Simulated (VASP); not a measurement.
VASP inputs for SnS (strained zincblende)

INCAR

```
EDIFF = 1E-7
GGA = PE
PREC = Accurate
SIGMA = 0.02
NELM = 120
LREAL = .FALSE.
LASPH = .TRUE.
NSW = 0
LWAVE = .FALSE.
ISMEAR = -1
NBANDS = 17
ISIF = 2
IBRION = -1
LCHARG = .FALSE.
ENCUT = 520
```

KPOINTS

```
KPOINTS created by Atomic Simulation Environment
0
Gamma
8 8 8
0 0 0
```

KPOINTS_OPT

```
special points
6
Reciprocal
0.0000000000 0.0000000000 0.0000000000 1
-0.5000000000 -0.5000000000 0.0000000000 1
-0.3750000000 -0.3750000000 0.2500000000 1
-0.3750000000 0.0000000000 0.3750000000 1
0.0000000000 0.0000000000 0.5000000000 1
-0.5000000000 -0.2500000000 0.2500000000 1
```

POSCAR

```
Sn S
 1.0000000000000000
     0.0000000000000000    3.3583901554000000    3.3583901554000000
     3.3583901554000000    0.0000000000000000    3.3583901554000000
     3.3583901554000000    3.3583901554000000    0.0000000000000000
 Sn  S
   1   1
Cartesian
  0.0000000000000000  0.0000000000000000  0.0000000000000000
  1.6791950776999998  1.6791950776999998  1.6791950776999998
```

VASP ran with the recommended PBE PAW datasets (20 valence electrons in the cell).

Q: Predict the results.

A: gap between bands v and c 0.44 eV; least direct gap 0.90 eV; pressure -2.6 GPa.

Band v is the last that the valence electrons fill when counted band by band, and c is the next. Levels in eV from the top of v:

```json
{"point": "Γ", "v−1": "-2.02", "v": "-2.02", "c": "1.92", "c+1": "1.92"}
{"point": "X", "v−1": "-3.04", "v": "-0.46", "c": "0.44", "c+1": "4.23"}
{"point": "K", "v−1": "-2.87", "v": "-0.36", "c": "1.42", "c+1": "3.44"}
{"point": "L", "v−1": "-2.44", "v": "-1.86", "c": "2.57", "c+1": "2.57"}
{"point": "W", "v−1": "-3.22", "v": "0.00", "c": "1.95", "c+1": "2.30"}
```

Timing: the PBE single point behind this (2 atoms in its input) took 15 s of wall time on one MPI rank of Intel Xeon 6975P-C. Command: `mpirun -np 1 vasp_std`. The host was shared with other jobs, which can slow a run.
